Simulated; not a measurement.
# CaCuSb: a listed cell, distorted in several ways

Method: DFT PBE, scalar-relativistic, plane waves, PAW.

### Step 1. Starting point

It takes space group P6_3/mmc (No. 194, hexagonal). Conventional cell: a = 4.451 Å, b = 4.451 Å, c = 8.146 Å, α = 90.00°, β = 90.00°, γ = 120.00°. Around Ca (site symmetry -3m) lie 6 Cu at 3.28 Å and 6 Sb at 3.28 Å. Cu (site symmetry -6m2) has 3 Sb at 2.57 Å as nearest neighbours. Sb (site symmetry -6m2) has 3 Cu at 2.57 Å as nearest neighbours.

Coordinates:

```cif
data_structure
_symmetry_space_group_name_H-M 'P 1'
_symmetry_Int_Tables_number 1
_cell_length_a 4.4510
_cell_length_b 4.4510
_cell_length_c 8.1460
_cell_angle_alpha 90.000
_cell_angle_beta 90.000
_cell_angle_gamma 120.000
_cell_volume 139.76
loop_
_atom_site_label
_atom_site_type_symbol
_atom_site_fract_x
_atom_site_fract_y
_atom_site_fract_z
_atom_site_occupancy
Ca1 Ca 0.00000 0.00000 0.00000 1
Ca2 Ca 0.00000 0.00000 0.50000 1
Cu1 Cu 0.33333 0.66667 0.25000 1
Cu2 Cu 0.66667 0.33333 0.75000 1
Sb1 Sb 0.33333 0.66667 0.75000 1
Sb2 Sb 0.66667 0.33333 0.25000 1
```

The structure comes from the Crystallography Open Database.

### Step 2. Functional and cell changed: r2SCAN

The change: strain xx, yy, zz, yz, xz, xy = -3.0, -3.0, +0.0, +0.0, +0.0, +0.0 %.

Input file input.yaml:

```yaml
crystal:
  lattice:
    - [4.3191617698, 0.0, 0.0]
    - [-2.1595808849, 3.7405038158, 0.0]
    - [0.0, 0.0, 8.14909548]
  atoms:
    - { symbol: Ca, position: [0.0, 0.0, 0.0] }
    - { symbol: Ca, position: [0.0, 0.0, 0.5] }
    - { symbol: Cu, position: [0.3333333333, 0.6666666667, 0.25] }
    - { symbol: Cu, position: [0.6666666667, 0.3333333333, 0.75] }
    - { symbol: Sb, position: [0.3333333333, 0.6666666667, 0.75] }
    - { symbol: Sb, position: [0.6666666667, 0.3333333333, 0.25] }
basis:
  ecutwfc: 500
kpoints:
  mp_grid: { grid: [9, 9, 6] }
hamiltonian:
  xc: r2scan
scf:
  occupations: { method: gaussian, width: 0.1 }
output:
  forces: true
  stress: true
  eigenvalues: true
```

What time and memory should one allow on 1 thread of an x86-64 CPU, shared host?

About 21 s, with a peak of 0.87 GiB.
